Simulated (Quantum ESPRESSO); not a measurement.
# AgAu: Wannier functions under several settings

```xyz
2
Lattice="2.9180 0.0000 0.0000 0.0000 2.9180 0.0000 0.0000 0.0000 4.1895" Properties=species:S:1:pos:R:3 pbc="T T T"
Ag    0.0000    0.0000    0.0000
Au    1.4590    1.4590    2.0948
```

The cell was built by a generator and needn't be a form met in nature.

All runs used Quantum ESPRESSO 7.5; potentials PseudoDojo 0.4.1 SR LDA standard; k mesh 7 × 7 × 5; given cell; no spin polarisation; cutoff 1170 eV; occupations fermi-dirac, width 0.05 eV.

```tsv
level	start	Wannier mesh	spread a function (Å²)	RMS miss of the bands (meV)
LDA	atomic projections with disentanglement	5 × 5 × 4	1.08	21
LDA	atomic projections with disentanglement, not minimised	5 × 5 × 4	1.44	22
LDA	SCDM with an erfc weight	5 × 5 × 4	?	?
```

Problem. What stands in the row left open?

Solution. Spread a function 2.41 Å²; RMS miss of the bands 71 meV.

Caveats: the Wannier minimisation didn't converge (some runs).

For the row left open. Caveat: the k mesh is coarse.

Time and hardware: 3 timed runs behind this (inputs of 2 atoms) took 2.8 to 3.1 min of wall time each, on one thread of Intel Xeon 6975P-C (Granite Rapids). The hosts were shared with other jobs, which can slow a run.
